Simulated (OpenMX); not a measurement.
TaTe:

```xyz
2
Lattice="3.6169 0.0000 0.0000 0.0000 3.6169 0.0000 0.0000 0.0000 3.6169" Properties=species:S:1:pos:R:3 pbc="T T T"
Ta    0.0000    0.0000    0.0000
Te    1.8085    1.8085    1.8085
```

The cell was built by a generator and needn't be a form met in nature.

The cell isn't the ideal one: as made, not relaxed: species swapped into the TlSb type (Pm-3m, No. 221).

* Program: OpenMX 3.8.5
* Task: relaxation of cell and atoms
* Functional: LDA
* Potentials or basis: OpenMX 2013 LDA set, Ta7.0-s3p2d2, Te7.0-s3p2d2, grid cutoff 500 Ry
* k mesh: 5 × 5 × 5
* Occupations: fermi-dirac, width 0.05 eV
* Spin: no spin polarisation

At the start: pressure -19.7 GPa; volume 23.66 Å³/atom.

**Question.** Where does the relaxation end?

**Answer.** Over 12 steps the energy falls by 293.8 meV/atom and the volume is 19.62 Å³/atom (-17.1 %); space group Pm-3m (No. 221, to 0.05 Å).

Step by step:
```tsv
step	energy change (eV)	largest force (eV/Å)	pressure (GPa)	volume (Å³)
1	0.0000	0.0142	-19.66	47.32
2	-0.0971	0.0054	-18.52	46.51
3	-0.1811	0.0151	-17.34	45.76
4	-0.2530	0.0071	-16.17	45.07
5	-0.3142	0.0099	-15.00	44.45
6	-0.4341	0.0088	-11.87	43.03
7	-0.5052	0.0017	-9.10	41.95
8	-0.5452	0.0116	-6.72	41.15
9	-0.5663	0.0009	-4.84	40.57
10	-0.5863	0.0088	-1.19	39.56
11	-0.5869	0.0071	-0.88	39.48
12	-0.5877	0.0062	0.01	39.25
```

Final structure:
```
Ta Te
1.0
     3.39836    0.00002    0.00002
     0.00002    3.39836    0.00002
     0.00002    0.00002    3.39836
Ta Te
1 1
Direct
  0.98461 0.98461 0.98461
  0.48474 0.48474 0.48474
```

Caveat: the basis has few d functions beyond the semicore shells, which can make volumes several per cent too large; the volume moved by over 15 % at a fixed basis, so the end points are rough; volumes in these bases differ from converged ones by about 1 %, for some elements by several; the energies along the path lack the entropy term of the smearing; the basis of atomic orbitals isn't converged, which shifts pressures, moduli and gaps.

Timing: a run of the LDA cell relaxation behind this (2 atoms in its input) needed 9.6 min on one thread of Arm Neoverse V2. The command was `openmx TaTe.dat -nt 1 > TaTe.std`. The host was shared with other jobs.
